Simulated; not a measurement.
Two free-standing sheets computed with a plane-wave code: LiH (honeycomb monolayer, relaxed with r2SCAN, a = 3.088 Å); ZnF₂ (1T monolayer, relaxed with r2SCAN, a = 3.117 Å). These are one-electron levels of isolated sheets against the vacuum level; interface dipoles and quasiparticle corrections are left out. All cells are spin-unpolarised, without nuclear motion, and some may be hypothetical.

| level | LiH valence top (eV) | LiH conduction bottom (eV) | ZnF₂ valence top (eV) | ZnF₂ conduction bottom (eV) |
| --- | --- | --- | --- | --- |
| PBE | -5.33 | -1.85 | -8.87 | -4.21 |
| r2SCAN | -5.58 | -1.55 | -9.32 | -3.91 |
| HSE06 | -6.10 | -1.62 | -10.71 | -3.54 |
| PBE0 | -6.50 | -1.29 | -11.12 | -3.19 |

**Work out the band offsets of the pair with HSE06.** Valence offset: -6.10 − (-10.71) = 4.61 eV, with LiH on top. Conduction offset: |-1.62 − (-3.54)| = 1.92 eV, with ZnF₂ lower.

**Which type of alignment is that, and where do carriers collect?** Type II: holes collect in LiH and electrons in ZnF₂, across an interlayer gap of -3.54 − (-6.10) = 2.56 eV. All levels in the table give this type.

**What is the lattice mismatch?** (3.117 − 3.088)/3.088 = +0.9 %, small enough for a commensurate stack with little strain.

**Do the edges of LiH straddle the water redox levels at pH 0, −4.44 and −5.67 eV?** The conduction bottom, -1.62 eV, lies 2.82 eV above H⁺/H₂, and the valence top, -6.10 eV, 0.43 eV below O₂/H₂O: yes, before overpotentials and solvation.

The meshes of the hybrids are coarse, so their gaps aren't converged to the digits shown.

For some runs the program warns that the potential is rough where the density is thin, which bears on empty states near the vacuum.

Cost: 12 timed runs behind this (inputs of 2 to 3 atoms) took 2.1 to 21 s of wall time each (median 6.5 s), on 2 threads of AMD EPYC 7R13 (Zen 3), plus one NVIDIA H100 GPU for 8 of the runs. Of these: PBE band structure (2 runs), 2.1 to 3.4 s each on 2 threads; HSE06 single point (2 runs), 7.3 to 21 s each on one NVIDIA H100 GPU, with 2 threads. This isn't a like-for-like benchmark. The hosts were shared, so the times are rough. The program was a development build.
